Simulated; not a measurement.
## ZrSeTe (Janus 1T monolayer) from LDA to hybrids

All numbers come from an electronic-structure code. All values are calculated for a non-magnetic cell, which may be hypothetical.

A free-standing Janus 1T monolayer of ZrSeTe, relaxed with r2SCAN. The sheet's in-plane cell has a = 3.922 Å, b = 3.922 Å (γ = 120.0°), and its outermost atoms lie 3.30 Å apart along the normal. Zr has 3 Se at 2.69 Å and 3 Te at 2.92 Å; Se has 3 Zr at 2.69 Å; Te has 3 Zr at 2.92 Å.

```cif
data_structure
_symmetry_space_group_name_H-M 'P 1'
_symmetry_Int_Tables_number 1
_cell_length_a 3.9220
_cell_length_b 3.9220
_cell_length_c 31.0863
_cell_angle_alpha 90.000
_cell_angle_beta 90.000
_cell_angle_gamma 120.000
_cell_volume 414.12
loop_
_atom_site_label
_atom_site_type_symbol
_atom_site_fract_x
_atom_site_fract_y
_atom_site_fract_z
_atom_site_occupancy
Zr1 Zr 0.00000 0.00000 0.29377 1
Se1 Se 0.33333 0.66667 0.34047 1
Te1 Te 0.66667 0.33333 0.23431 1
```
Two periodic directions, a and b.

Relaxed lattice by functional, symmetry kept:

| functional | k mesh | a (Å) | thickness (Å) |
| --- | --- | --- | --- |
| PBE | 6×6×1 | 3.870 | 3.40 |
| r2SCAN | 12×12×1 | 3.922 | 3.30 |
| PBEsol | 12×12×1 | 3.815 | 3.37 |
| LDA | 12×12×1 | 3.763 | 3.38 |
| HSE06 | 6×6×1 | 3.911 | 3.29 |

Band edges at fixed r2SCAN geometry:
```json
{"level": "LDA", "k mesh": "12×12×1", "gap (eV)": "none (overlap 0.07)", "kind": "–", "edges": "–", "least direct gap (eV)": "–"}
{"level": "PBE", "k mesh": "12×12×1", "gap (eV)": "none (overlap 0.02)", "kind": "–", "edges": "–", "least direct gap (eV)": "–"}
{"level": "PBE+SOC", "k mesh": "12×12×1", "gap (eV)": "none (overlap 0.29)", "kind": "–", "edges": "–", "least direct gap (eV)": "–"}
{"level": "r2SCAN", "k mesh": "12×12×1", "gap (eV)": "0.21", "kind": "indirect", "edges": "Γ → M", "least direct gap (eV)": "0.70"}
{"level": "HSE06", "k mesh": "6×6×1", "gap (eV)": "0.45", "kind": "indirect", "edges": "Γ → M", "least direct gap (eV)": "1.02"}
{"level": "HSE06+SOC", "k mesh": "6×6×1", "gap (eV)": "0.17", "kind": "indirect", "edges": "Γ → M", "least direct gap (eV)": "0.71"}
```
All runs use a smearing of 0.02 eV.
Wave cutoffs: 420 eV, 500 eV (r2SCAN).

HSE06 gives an indirect gap of 0.45 eV, from Γ to M; the least direct gap is 1.02 eV at Γ. With PBE+SOC the bands overlap by 0.29 eV (counted from 1, band 44 peaks at Γ and band 45 bottoms out at M): no gap. Spin-orbit coupling changes the HSE06 gap by -0.29 eV, to 0.17 eV.

For gaps to 0.1 eV, spin-orbit coupling (up to 0.32 eV here) has to be included. The levels disagree on the kind of gap: indirect with r2SCAN, HSE06, HSE06+SOC; no gap with LDA, PBE, PBE+SOC.

Only the levels marked +SOC include spin-orbit coupling.

Overlapping bands make a metal at that level, for which these meshes are coarse; small forces, stresses and energy differences are uncertain.

The meshes of the hybrids are coarse, so their gaps aren't converged to the digits shown.

Run times: 11 timed runs behind this (inputs of 3 atoms) took 8.9 s to 2.6 min of wall time each (median 29 s), on 2 threads of AMD EPYC 7R13 (Zen 3), plus one NVIDIA H100 GPU for 8 of the runs. Among them: LDA single point, 8.9 s on 2 threads; LDA relaxation, 21 s on one NVIDIA H100 GPU, with 2 threads; r2SCAN single point, 27 s on 2 threads; r2SCAN relaxation, 38 s on one NVIDIA H100 GPU, with 2 threads; PBE relaxation, 62 s on one NVIDIA H100 GPU, with 2 threads; HSE06 relaxation, 2.6 min on one NVIDIA H100 GPU, with 2 threads. The times give a sense of scale, and aren't a controlled comparison. The hosts were shared, so the times are rough. The program was a development build.
